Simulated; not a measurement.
TiS in the zincblende structure

Computed with an electronic-structure code (plane waves, PAW, 420 eV cutoff): PBE, scalar-relativistic, collinear spin, Γ-centred 10×10×10 mesh, 0.05 eV Gaussian smearing; PAW files: the program's generated set soft_2.

```cif
data_structure
_symmetry_space_group_name_H-M 'P 1'
_symmetry_Int_Tables_number 1
_cell_length_a 3.8656
_cell_length_b 3.8656
_cell_length_c 3.8656
_cell_angle_alpha 60.000
_cell_angle_beta 60.000
_cell_angle_gamma 60.000
_cell_volume 40.85
loop_
_atom_site_label
_atom_site_type_symbol
_atom_site_fract_x
_atom_site_fract_y
_atom_site_fract_z
_atom_site_occupancy
Ti1 Ti 0.00000 0.00000 0.00000 1
S1 S 0.25000 0.25000 0.25000 1
```

The start was a prototype's sites filled with these elements. The Crystallography Open Database lists the compound in space groups R-3m, P63/mmc, so this is a trial structure.

The geometry is fixed. Moments are started on Ti in several ways. q is the propagation vector of an order in a doubled cell, in units of this cell's reciprocal vectors; doubled cells take an equivalent mesh or are counted from a ferromagnetic run in the same cell, unless said otherwise. Energies count from the first row, the state in which the cell was relaxed.

The starts:
- ferromagnetic
- no spin polarisation
- antiparallel, q = (0, 0, 1/2)
- antiparallel, q = (0, 1/2, 1/2)
- small parallel moments

Question: Which start ends lowest, and how far above it lies the solution without spin polarisation?

Answer: Lowest: antiparallel, q = (0, 0, 1/2). Without spin polarisation the energy is 7.1 meV/atom higher.

```csv
start,largest typed moment (μB),ΔE (meV/atom),gap on the mesh (eV),P (GPa),final spin moments (μB)
ferromagnetic,0.66,0.0,metal,0.0,Ti 0.60
no spin polarisation,0.00,4.5,metal,-1.2,none
"antiparallel, q = (0, 0, 1/2)",2.00,-2.6,metal,-0.3,"Ti 0.50, -0.50"
"antiparallel, q = (0, 1/2, 1/2)",2.00,4.5,metal,-1.2,none
small parallel moments,0.50,0.0,metal,0.0,Ti 0.60
```

The moments vanished in: antiparallel, q = (0, 1/2, 1/2).

The next distinct energy lies only 2.6 meV/atom above the lowest at one geometry; relaxing each state, or a finer mesh, could change the order.

One antiparallel order alone stands against the parallel one, so the ranking is far from complete.

Only orders that fit these small cells were tried, so the real crystal's order may be another.

Site moments are of spin, integrated over atomic spheres. Compounds of this kind are often insulators, Mott or charge-transfer ones with an open 3d shell, so the metal found may come from the functional, which lacks a U or exact exchange, or from the structure.

Time and hardware: 6 of the runs behind this (inputs of 2 to 4 atoms) needed 1.3 s to 2.5 min of wall time each (median 8.1 s), on 2 threads of Arm Neoverse V2. Launch command: `dft run input.yaml --threads 2 --pin off --max-ram 2662MiB --backend cpu --events-out ev --progress --plain --runs-dir out`. The hosts were shared, and the program was a development build.
